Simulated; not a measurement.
**Structure search for HfTa₂N₄**

All numbers below come from DFT PBE, scalar-relativistic, plane waves, PAW. All cells share a 420 eV cutoff and Γ-centred k meshes spaced at most about 0.3 Å⁻¹ (about 0.25 or finer for metals, 2π included). No spin polarisation.

Formation energies are uncorrected and refer to the elements' standard structures at the same level (N₂ as a molecule).

Temperature and zero-point effects are left out. Larger cells and other orderings weren't all tried, so the list isn't exhaustive. For metals, differences of a few meV/atom aren't resolved. These runs have no spin–orbit coupling, which can matter for Hf and Ta.

Invented guesses were relaxed alike, and ends that match in structure were merged. ΔE counts from the first row. Coordination counts N atoms around Hf and Ta (those within 1.25 times the shortest such distance or 1.15 times the sum of covalent radii; a plus sign parts nearer from farther groups; a slash parts the counts of unlike sites).

```csv
#,reached from,type and space group,atoms,Å³/atom,coordination,ΔE (meV/atom),gap on mesh (eV)
1,a cell proposed by chemical analogy,"spinel, Fd-3m (No. 227)",14,12.6,"Hf 4, Ta 6",0,0.00
2,CrGa2S4 type (P-3m1),P-3m1 (No. 164),7,13.0,"Hf 6, Ta 4+1",3,0.00
3,a cell proposed by chemical analogy,C2/m (No. 12),7,12.3,"Hf 6, Ta 6",11,0.00
4,Li2MgBr4 type (Cmmm),Cmmm (No. 65),7,11.9,"Hf 6, Ta 6",32,0.00
5,"a cell proposed by chemical analogy, changed on relaxing",I4_1/amd (No. 141),14,11.9,"Hf 4, Ta 6",56,0.00
6,ZnIn2S4 type (P3m1),P3m1 (No. 156),7,12.9,"Hf 4+1, Ta 4+1/6",66,0.00
```

The first two are tied within the noise. The first: Space group Fd-3m (No. 227), cubic, a = 8.892 Å. Around Hf lie 4 N at 2.06 Å and 12 Ta at 3.69 Å; Ta has 6 N at 2.15 Å, 6 Ta at 3.14 Å and 6 Hf at 3.69 Å; N has 1 Hf at 2.06 Å and 3 Ta at 2.15 Å. Its energy over the elements is −1.12 eV/atom. Whether it is stable depends on the other phases of the system, which aren't compared here. An observed structure of this formula, if there is one, may be missing.

```yaml
crystal:
  lattice:
    - [0.00000, 4.44604, 4.44604]
    - [4.44604, 0.00000, 4.44604]
    - [4.44604, 4.44604, 0.00000]
  atoms:
    - { symbol: Hf, position: [0.50000, 0.50000, 0.50000] }
    - { symbol: Hf, position: [0.75000, 0.75000, 0.75000] }
    - { symbol: Ta, position: [0.12500, 0.12500, 0.62500] }
    - { symbol: Ta, position: [0.12500, 0.12500, 0.12500] }
    - { symbol: Ta, position: [0.62500, 0.12500, 0.12500] }
    - { symbol: Ta, position: [0.12500, 0.62500, 0.12500] }
    - { symbol: N, position: [0.36654, 0.90038, 0.36654] }
    - { symbol: N, position: [0.90038, 0.36654, 0.36654] }
    - { symbol: N, position: [0.36654, 0.36654, 0.90038] }
    - { symbol: N, position: [0.36654, 0.36654, 0.36654] }
    - { symbol: N, position: [0.34962, 0.88346, 0.88346] }
    - { symbol: N, position: [0.88346, 0.34962, 0.88346] }
    - { symbol: N, position: [0.88346, 0.88346, 0.34962] }
    - { symbol: N, position: [0.88346, 0.88346, 0.88346] }
```

The second: Space group P-3m1 (No. 164), trigonal, a = 3.413 Å, c = 8.996 Å. Around Hf lie 6 N at 2.24 Å, 6 Hf at 3.41 Å and 6 Ta at 3.60 Å; Ta is surrounded by 4 N at 1.94–2.02 Å, 1 N at 2.52 Å, 9 Ta at 3.41–3.57 Å and 3 Hf at 3.60 Å; around N on its first site lie 1 Ta at 1.94 Å and 3 Hf at 2.24 Å; around N on its second site lie 3 Ta at 2.02 Å and 1 Ta at 2.52 Å. Counting N atoms around Hf and Ta, the first has Hf 4, Ta 6 and the second has Hf 6, Ta 4+1. Cells relaxed within their symmetry can be saddle points.

```
CELL_PARAMETERS angstrom
3.41253 0.00000 0.00000
-1.70627 2.95534 0.00000
0.00000 0.00000 8.99632
ATOMIC_POSITIONS crystal
Hf 0.00000 0.00000 0.00000
Ta 0.66667 0.33333 0.66553
Ta 0.33333 0.66667 0.33447
N 0.66667 0.33333 0.88108
N 0.33333 0.66667 0.11892
N 0.66667 0.33333 0.38491
N 0.33333 0.66667 0.61509
```
